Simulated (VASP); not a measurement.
Runs of VASP 6.6.1 on IrSe2. It takes space group Fm-3m (No. 225, cubic). The conventional cell has a = 6.244 Å, b = 6.244 Å, c = 6.244 Å, α = 90.00°, β = 90.00°, γ = 90.00°. Ir (site symmetry m-3m) is surrounded by 8 Se at 2.70 Å. Se (site symmetry -43m) has 4 Ir at 2.70 Å as nearest neighbours. The cell comes from a database or a generator and needn't be the stable form of this composition.

```tsv
spin	U	fixed moment (μB)	gap on the mesh (eV)	pressure (GPa)	moment (μB)
collinear, random start	Ir d U = 3 eV	-	none	-6.2	0.08
collinear, ferromagnetic start	Ir d U = 3 eV	-	none	-6.2	0.08
collinear, ferromagnetic start	Ir d U = 3 eV	1	-	(a)	1.00
collinear, random start	Ir d U = 6 eV	-	none	-6.4	0.49
collinear, ferromagnetic start	Ir d U = 6 eV	1	-	-3.1	1.00
collinear, ferromagnetic start	Ir d U = 6 eV	-	none	-6.4	0.49
```

Alike in all rows: task single point; level PBE+U; potentials or basis VASP PAW PBE potentials, release 64 (Ir, Se); cell as given; k mesh 5 × 5 × 5; cutoff (eV) 520; smearing gaussian 0.05 eV.

Q: Estimate the missing entries.

A: (a) -5.1.

Caveats: the total moment is fixed, so each spin has its own Fermi level (some runs).

A k mesh can miss the band edges, and the runs leave out spin-orbit coupling on Ir, Se.

A gap of «none» marks a metal or a gap under the smearing width.

Run times: 6 timed runs behind this (PBE+U single point; inputs of 3 atoms) took 42 to 86 s of wall time each (median 74 s), on one MPI rank of Intel Xeon Platinum 8375C (Ice Lake). Launch command: `mpirun -np 1 vasp_std > vasp.out`. The hosts were shared with other jobs.
